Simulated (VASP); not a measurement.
NbC2:

```xyz
3
Lattice="-1.9997 1.9997 2.5926 1.9997 -1.9997 2.5926 1.9997 1.9997 -2.5926" Properties=species:S:1:pos:R:3 pbc="T T T"
Nb    0.0000    0.0000    0.0000
C     0.0000    1.9997    1.2963
C     1.9997    0.0000    1.2963
```

The cell was built by a generator and needn't be a form met in nature.

```yaml
Program: VASP 6.6.1
Task: relaxation of cell and atoms
Functional: PBE
Potentials_or_basis: VASP PAW PBE potentials, release 64 (Nb_sv, C)
Cutoff: 520 eV
k_mesh: 7 × 7 × 7
Occupations: gaussian, width 0.15 eV
Spin: no spin polarisation
```

At the start: pressure -28.9 GPa; volume 13.82 Å³/atom.

Problem. Where does the relaxation end?

Solution. Over 15 steps the energy falls by 771.1 meV/atom and the volume is 9.71 Å³/atom (-29.8 %); space group I4/mmm (No. 139, to 0.05 Å).

Step by step:
| step | energy change (eV) | largest force (eV/Å) | pressure (GPa) | volume (Å³) |
| --- | --- | --- | --- | --- |
| 1 | 0.0000 | 0.0000 | -28.89 | 41.47 |
| 2 | -0.0434 | 0.0000 | 56.25 | 28.22 |
| 3 | -0.8487 | 0.0000 | -0.16 | 33.93 |
| 4 | -0.8496 | 0.0000 | 0.63 | 33.76 |
| 5 | -0.8496 | 0.0000 | 1.49 | 33.62 |
| 6 | -0.9927 | 0.0000 | 1.83 | 33.38 |
| 7 | -1.4514 | 0.0000 | 1.23 | 32.25 |
| 8 | -2.1766 | 0.0000 | 12.65 | 27.97 |
| 9 | -1.7373 | 0.0000 | 0.28 | 31.01 |
| 10 | -2.1666 | 0.0000 | 0.53 | 29.61 |
| 11 | -2.2923 | 0.0000 | 2.25 | 28.97 |
| 12 | -2.2935 | 0.0000 | 6.36 | 28.48 |
| 13 | -2.3068 | 0.0000 | 4.67 | 28.68 |
| 14 | -2.1563 | 0.0000 | -17.81 | 31.50 |
| 15 | -2.3132 | 0.0000 | -0.14 | 29.13 |

Final structure:
```cif
data_structure
_symmetry_space_group_name_H-M 'P 1'
_symmetry_Int_Tables_number 1
_cell_length_a 3.4362
_cell_length_b 3.4362
_cell_length_c 3.4362
_cell_angle_alpha 101.697
_cell_angle_beta 101.697
_cell_angle_gamma 126.479
_cell_volume 29.13
loop_
_atom_site_label
_atom_site_type_symbol
_atom_site_fract_x
_atom_site_fract_y
_atom_site_fract_z
_atom_site_occupancy
Nb1 Nb 0.00000 0.00000 0.00000 1
C1 C 0.75000 0.25000 0.50000 1
C2 C 0.25000 0.75000 0.50000 1
```

Caveat: the volume moved by over 15 % at a fixed basis, so the end points are rough; the relaxation stopped at a loose force limit of 0.08 eV/Å, so its end isn't a converged minimum.

Run time: the PBE cell relaxation behind this (3 atoms in its input) took 3.4 min of wall time on one MPI rank of Intel Xeon Platinum 8259CL (Skylake/Cascade Lake). Launch command: `mpirun -np 1 vasp_std > vasp.out`. The host was shared with other jobs, which can slow a run.
